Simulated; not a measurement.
Method: DFT PBE, scalar-relativistic, plane waves, PAW. Several structures of NbAg3Te3 from a search were relaxed, and the powder pattern of one of them was computed from 10° to 70° in 2θ (λ = 1.5406 Å).

Cu Kα1 powder pattern (kinematic, no thermal factors).
| 2θ (°) | relative intensity |
| --- | --- |
| 14.26 | 12 |
| 21.45 | 36 |
| 22.84 | 4 |
| 27.03 | 16 |
| 28.74 | 8 |
| 31.54 | 2 |
| 32.52 | 100 |
| 33.34 | 2 |
| 35.67 | 5 |
| 36.15 | 1 |
| 37.02 | 45 |
| 39.30 | 30 |
| 43.19 | 40 |
| 43.95 | 10 |
| 46.66 | 36 |
| 49.04 | 2 |
| 49.41 | 2 |
| 49.88 | 1 |
| 51.48 | 2 |
| 51.90 | 13 |
| 54.75 | 4 |
| 55.53 | 2 |
| 55.73 | 5 |
| 57.02 | 2 |
| 59.52 | 3 |
| 61.01 | 20 |
| 62.23 | 5 |
| 65.45 | 23 |
| 68.12 | 11 |
| 69.49 | 7 |

**Question.** Which structure gives it?
A.

```
Nb Ag Te
1.0
     3.89009    0.00000    0.00000
     0.00000    3.89009    0.00000
     0.00000    0.00000   12.41478
Nb Ag Te
1 3 3
Direct
  0.00000 0.00000 0.50000
  0.00000 0.00000 0.00000
  0.50000 0.50000 0.38854
  0.50000 0.50000 0.61145
  0.50000 0.50000 0.00000
  0.00000 0.00000 0.28447
  0.00000 0.00000 0.71553
```

B.

```
Nb Ag Te
1.0
     5.18797    0.00000    0.00000
     0.00000    5.18797    0.00000
     0.00000    0.00000    6.30662
Nb Ag Te
1 3 3
Direct
  0.50000 0.50000 0.10874
  0.50000 0.00000 0.40196
  0.00000 0.50000 0.40196
  0.50000 0.50000 0.58719
  0.00000 0.00000 0.60834
  0.50000 0.00000 0.95429
  0.00000 0.50000 0.95429
```

C.

```
Nb Ag Te
1.0
     5.15494    0.00000    0.00000
    -2.57747    4.46431    0.00000
     0.00000    0.00000    8.39119
Nb Ag Te
1 3 3
Direct
  0.00000 0.00000 0.56078
  0.33333 0.66667 0.18164
  0.66667 0.33333 0.18164
  0.00000 0.00000 0.20420
  0.00000 0.00000 0.87114
  0.33333 0.66667 0.52748
  0.66667 0.33333 0.52748
```

D.

```
Nb Ag Te
1.0
     3.35373    0.00000    0.00000
     0.00000    5.40675    0.00000
     0.00000    0.00000   10.49731
Nb Ag Te
1 3 3
Direct
  0.50000 0.00000 0.00000
  0.00000 0.50000 0.72330
  0.00000 0.50000 0.27670
  0.00000 0.50000 0.00000
  0.50000 0.50000 0.50000
  0.00000 0.00000 0.20999
  0.00000 0.00000 0.79001
```

**Answer.** A. Its strongest line, at 2θ = 32.52°, has d = λ/(2 sin θ) = 2.751 Å and is the (1 1 0) reflection of the conventional P4/mmm cell with a = 3.890 Å, c = 12.415 Å. The others have their strongest lines at 34.8° (P6mm); 37.6° (P4mm); 40.8° (Pmmm). In energy it lies 39 meV/atom above the lowest of those shown.

These are computed cells and needn't be stable.

Timing: 4 of the runs behind this (PBE cell relaxation; inputs of 7 atoms) took 2.3 to 14 min of wall time each, on one thread of AMD EPYC 7R43 (Zen 3). Launch command: `dft run input.yaml --threads 1 --pin off --max-ram 2560MiB --backend cpu --events-out ev --progress --plain --runs-dir out`. The hosts were shared, so the times are rough. The program was a development build.
